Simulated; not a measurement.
## Calculated electric field gradients for Co₃W

The cell is a COD entry whose atoms were relaxed with PBE, the cell held.

Space group P6_3/mmc (No. 194); a = 5.1200, c = 4.1200 Å, γ = 120.00°.

```
site  Wyckoff  site symmetry       x       y       z
  Co       6h            mm2  0.8377  0.6755  0.2500
   W       2c           -6m2  0.3333  0.6667  0.2500
```

One atom of each set is listed.

Level of theory: DFT, r2SCAN, plane waves and PAW, scalar-relativistic, collinear spin, 500 eV cutoff, Γ-centred 11×11×11 k-points, Fermi–Dirac smearing 0.05 eV. Start moments as typed (μB): 2 on each Co, none on the rest.

Conventions: |V_zz| ≥ |V_yy| ≥ |V_xx|, η = (V_xx − V_yy)/V_zz, C_Q = eQV_zz/h. ν_Q = 3|C_Q|/[2I(2I − 1)].

⁵⁹Co: I = 7/2, Q = 420.0 mb. Quadrupole moments are those of Pyykkö's year-2017 table.

**Question.** Give the quadrupolar parameters of the distinct sites.

**Answer.** 

```csv
site,atoms,first shell,C_Q (MHz),η,ν_Q (MHz)
Co,6,"8 Co at 2.49–2.63 Å, 4 W at 2.56 Å",-25.0,0.30,1.78
```

W has no stable isotope with a ground-state quadrupole moment in the table, so these sites are left out.

At this cell the r2SCAN pressure is -8 GPa, so with r2SCAN the cell would shrink if it were relaxed. The entry's cell may itself be off. The program didn't check the stability of this electronic state in full, so a lower one may lie near. With no gap above 0.1 eV, as in a metal, the gradients converge slowly in k; expect changes of a tenth or more on a denser mesh. Without spin–orbit coupling the gradients at and beside W can be off by some per cent, at some sites by more. With these PAW files V_zz is typically within 2 to 3 % of all-electron values, but misses above 10 % occur on Co. The run lost most of its start moments on Co; a state with other moments may lie lower. The magnetic order is the one that the run reached from its start moments, not necessarily the measured one (the real compound may not order at all).

Hardware: 1 thread of Intel Xeon 6975P-C (Granite Rapids) (x86_64; 16 cores open to the job, memory cap 3.0 GiB, no GPU), a shared host with a load of 0.5 a core. Wall time 5.8 min, CPU time 5.6 min, peak memory 1.7 GiB.
